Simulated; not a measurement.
2 distorted cells of O, built from the bcc lattice (two-atom cell). Level of theory: PBE (full-potential LAPW, scalar relativity, no spin–orbit coupling, point nucleus). Occupations are Fermi–Dirac at 0.15 eV on a coarse k-mesh, 3×3×3 Γ-centred; the results hold for that mesh. For a metal, stress, forces and moments on so few k-points can be far from the converged ones. No spin polarisation.

Rank the cells by free energy an atom on this mesh, lowest first.
A.
7.96 Å³ an atom
```
CELL_PARAMETERS angstrom
2.54113 0.00423 -0.06921
0.00423 2.40064 0.05939
-0.06921 0.05939 2.61467
ATOMIC_POSITIONS crystal
O 0.35685 0.81591 0.21710
O 0.80504 0.34120 0.64858
```
B.
7.70 Å³ an atom
```
CELL_PARAMETERS angstrom
2.43407 0.04947 -0.03447
0.04947 2.48539 0.04597
-0.03447 0.04597 2.54770
ATOMIC_POSITIONS crystal
O 0.94283 0.33098 0.11861
O 0.26560 0.00450 0.46123
```

B (lowest), A (+1.28 eV an atom).

From the lowest up, pressure and r.m.s. force: 20.1 GPa, 7.07 eV/Å; 0.6 GPa, 2.70 eV/Å.
